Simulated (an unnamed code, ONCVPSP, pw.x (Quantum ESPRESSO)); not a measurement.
## From atom to crystal: ONCV potential for Cl

chlorine (Cl), optimised norm-conserving Vanderbilt (ONCV), made with ONCVPSP 4.0.1 (PBE, scalar-relativistic). Core [Ne], reference 3s2 3p5. Waves: 3s: rc 1.30 bohr, ncon 4, nbas 7, qcut 5.3 1/bohr, 2 projectors, debl 1.9 Ha; 3p: rc 1.30 bohr, ncon 3, nbas 7, qcut 7.3 1/bohr, 2 projectors, debl 0.7 Ha. Local part: polynomial inside 0.95 bohr (lpopt 5, dvloc0 6 Ha). Core correction: Teter function, fcfact 4.5, rcfact 1.15.

Atomic tests: cutoffs needed: 19 Ha and 58 Ha (the cutoffs (Ha) at which the residual kinetic energy of the hardest occupied pseudo-wave falls to 1 and 0.1 mHa per electron); ghost test: no bound ghost flagged; GHOST(+) flagged for s at 215.3 eV; largest excitation error: +42 meV (all-electron minus pseudo) for 3s2 3p2, out of 4 test configurations.

Crystal test: bcc Cl in pw.x 7.5, no spin, 13³ k-points, Fermi–Dirac smearing 0.01 Ry, cutoffs 135/540 Ry. The reference is all-electron LAPW (unnamed code) with the same functional, mesh and smearing; V0 and B0 come from Birch–Murnaghan fits to the pressures at five volumes. Errors are pseudo minus all-electron; Δ is the rms difference of the E(V) curves that follow from these fits, minima aligned, over ±6 % about the mean V0. Mesh and smearing are coarse, so the numbers serve the comparison and aren't converged zero-temperature values; the lattice is a test structure that the element need not adopt.

```tsv
V (Å³/atom)	P all-electron (GPa)	P pseudo (GPa)
20.830	1.44	2.20
21.378	0.56	1.23
21.926	-0.18	0.41
22.474	-0.81	-0.29
23.022	-1.34	-0.88
```

All-electron: a0 = 3.519 Å (V0 = 21.78 Å³/atom), B0 = 28.3 GPa.

Pseudopotential: mean pressure error (GPa): +0.60; a0 (Å): 3.543; a0 error (%): +0.69; B0 error (%): -1.2; Δ (meV/atom): 2.8. This is a poor potential for the solid.

Question: At the middle volume, how do free energy and pressure move when the wave cutoff is lowered (ecutrho kept at four times it)?

Answer:

```tsv
cutoff (Ry)	shift of F (meV/atom)	shift of P (GPa)
61	+21.1	-0.20
81	+16.1	+0.06
108	+7.5	-0.15
```

Input at the middle volume:

```
&control
  calculation='scf', prefix='x', pseudo_dir='./', outdir='./tmp', tstress=.true., disk_io='low'
/
&system
  ibrav=0, nat=1, ntyp=1, ecutwfc=135, ecutrho=540, nbnd=11,
  occupations='smearing', smearing='fd', degauss=0.01
/
&electrons
  conv_thr=1e-09, mixing_beta=0.4, electron_maxstep=70
/
ATOMIC_SPECIES
Cl 1.0 Cl.UPF
CELL_PARAMETERS angstrom
  -1.76319281 1.76319281 1.76319281
  1.76319281 -1.76319281 1.76319281
  1.76319281 1.76319281 -1.76319281
ATOMIC_POSITIONS crystal
Cl 0.0000 0.0000 0.0000
K_POINTS automatic
13 13 13 0 0 0
```

```bash
pw.x < Cl.scf.in > Cl.scf.out
```

Lines of the output:

```
Message from routine setup:
     using ibrav=0 with symmetry is DISCOURAGED, use correct ibrav instead
     lattice parameter (alat)  =       5.7711  a.u.
     unit-cell volume          =     147.9640 (a.u.)^3
     number of electrons       =         7.00
     number of Kohn-Sham states=           11
     kinetic-energy cutoff     =     135.0000  Ry
     charge density cutoff     =     540.0000  Ry
     scf convergence threshold =      1.0E-09
     Exchange-correlation= PBE
     number of k points=    84  Fermi-Dirac smearing, width (Ry)=  0.0100
     iteration #  1     ecut=   135.00 Ry     beta= 0.40
     total energy              =     -30.98088410 Ry
     estimated scf accuracy    <       0.00015591 Ry
     iteration #  2     ecut=   135.00 Ry     beta= 0.40
     total energy              =     -30.98091783 Ry
     estimated scf accuracy    <       0.00003758 Ry
     iteration #  3     ecut=   135.00 Ry     beta= 0.40
     total energy              =     -30.98092643 Ry
     estimated scf accuracy    <       0.00000289 Ry
     iteration #  4     ecut=   135.00 Ry     beta= 0.40
     total energy              =     -30.98092694 Ry
     estimated scf accuracy    <          8.1E-09 Ry
     iteration #  5     ecut=   135.00 Ry     beta= 0.40
     the Fermi energy is     2.8621 ev
!    total energy              =     -30.98092695 Ry
     estimated scf accuracy    <          4.8E-10 Ry
     smearing contrib. (-TS)   =      -0.00840273 Ry
     The total energy is F=E-TS. E is the sum of the following terms:
     one-electron contribution =      -0.90898705 Ry
     hartree contribution      =       3.60715267 Ry
     xc contribution           =      -6.91123097 Ry
     ewald contribution        =     -26.75945886 Ry
     convergence has been achieved in   5 iterations
          total   stress  (Ry/bohr**3)                   (kbar)     P=        4.09
```

The run at the middle volume (84 k-points, 5 iterations) took about 79 s on one core of a shared host (Intel(R) Xeon(R) Processor @ 2.60GHz, 24 threads, 31 GiB, load 12).
